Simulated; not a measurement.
A crystal relaxed with r2SCAN in a plane-wave code has space group Imm2 (No. 44) and a = 3.722 Å, b = 9.128 Å, c = 6.456 Å.

```tsv
atom	site	x	y	z
In	2a	0.0000	0.0000	0.6643
Sc	4d	0.0000	0.2503	0.3335
Xx	4d	0.0000	0.7416	0.6671
Xx	2a	0.0000	0.0000	0.3279
Sc	2b	0.5000	0.0000	0.1679
Xx	2b	0.5000	0.0000	0.8387
```

With r2SCAN the valence top lies at Γ and the conduction bottom at X–F₀ (0.77 of the way from X), 1.88 eV higher; the smallest vertical gap, at Γ, is 2.10 eV. With HSE06 the valence top lies at Γ and the conduction bottom at X–F₀ (0.77 of the way from X), 2.65 eV higher; the smallest vertical gap, at Γ, is 2.74 eV. Meshes: r2SCAN 8×8×8, HSE06 4×4×4.

Question: Which element is Xx?
A. Sb
B. As
C. N
D. P

Answer: C. Xx is N: an ordered 8-atom cell of Sc3InN4 on the wurtzite lattice (Imm2) (no longer in that coordination). Around In lie 5 N at 2.17–2.36 Å; around Sc lie 5 N at 2.15–2.29 Å; around N lie 4 Sc at 2.15–2.21 Å and 1 In at 2.36 Å; around N lie 4 Sc at 2.13–2.29 Å and 1 In at 2.17 Å; around Sc lie 5 N at 2.12–2.21 Å; around N lie 3 Sc at 2.12–2.28 Å and 2 In at 2.18 Å.

No spin polarisation and no zero-point or thermal motion; the cell was built from a prototype and may be hypothetical.

Spin-orbit coupling is left out, which matters wherever the heavy atoms make up the band edges.

Where an edge lies off the special points, it is a point of the mesh or the k point where a search put PBE's edge or least direct gap, reused for the other functionals, whose own edges may lie a little apart.

The meshes of the hybrids are coarse, so their gaps aren't converged to the digits shown.

Run times: 6 timed runs behind this (inputs of 8 atoms) took 19 s to 2.1 min of wall time each (median 60 s), on 4 threads of Arm Neoverse V2. For example: PBE band structure, 19 s; r2SCAN single point, 30 s; r2SCAN relaxation, 56 s; PBE relaxation, 64 s; HSE06 single point, 2.1 min. Launch command: `dft run input.yaml --threads 4 --pin off --max-ram 6451MiB --backend cpu --events-out ev --progress --plain --runs-dir out`. This isn't a like-for-like benchmark. The hosts were shared, and the program was a development build.
